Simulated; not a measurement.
Computed with DFT PBE, scalar-relativistic, plane waves, PAW. All cells share a 420 eV cutoff and Γ-centred k meshes spaced at most about 0.3 Å⁻¹ (2π included). No spin polarisation.

These are static total energies at zero pressure.

Compare these two cells of Zn5S2O3, each relaxed at this level.

A. Space group I4/mmm (No. 139), tetragonal, a = 3.400 Å, c = 22.399 Å. Zn on a site of symmetry 4mm has 2 O at 2.24–2.31 Å and 4 S at 2.41 Å; Zn on a second site of symmetry 4mm has 1 O at 1.95 Å, 1 S at 2.36 Å and 4 O at 2.41 Å; Zn on a site of symmetry 4/mmm has 2 S at 2.34 Å and 4 O at 2.40 Å; S is surrounded by 6 Zn at 2.34–2.41 Å; O on a site of symmetry 4mm is surrounded by 1 Zn at 1.95 Å and 5 Zn at 2.31–2.41 Å; 1 more site not described.

B. Space group I4/mmm (No. 139), tetragonal, a = 3.414 Å, c = 23.609 Å. Zn on a site of symmetry 4mm has 1 O at 1.95 Å, 1 S at 2.38 Å and 4 O at 2.41 Å; around Zn on a site of symmetry 4/mmm lie 2 O at 1.94 Å and 4 O at 2.41 Å; Zn on a second site of symmetry 4mm is surrounded by 1 O at 2.02 Å and 4 S at 2.44 Å; around S lie 5 Zn at 2.38–2.44 Å; around O on a site of symmetry 4/mmm lie 2 Zn at 1.95 Å and 4 Zn at 2.41 Å; 1 more site not described.

Task: Which is lower in energy, and by how much?

Result: B is lower, by 92 meV/atom. A has S and O ordered on rock salt sites, space group I4/mmm (No. 139), 12.9 Å³/atom and a gap of 0.51 eV on its mesh; B has S and O ordered on rock salt sites, space group I4/mmm (No. 139), 13.8 Å³/atom and a gap of 0.14 eV. Counting O or S atoms around Zn (for each partner element, those within 1.25 times its shortest distance or 1.15 times the sum of covalent radii, where it is the nearest in units of that sum or under 1.3; a plus sign parts groups by distance over the sum of covalent radii; a slash parts the counts of unlike sites), A has Zn 2+4/6 and B has Zn 5/2+4. Both come from invented guesses.

Weakly bound directions are ill-defined at this level, which has no dispersion term (I4/mmm at 13.8 Å³/atom), and this can change margins and order among such cells. Kohn–Sham gaps at this level usually fall short of measured ones. Cells relaxed within their symmetry can be saddle points.
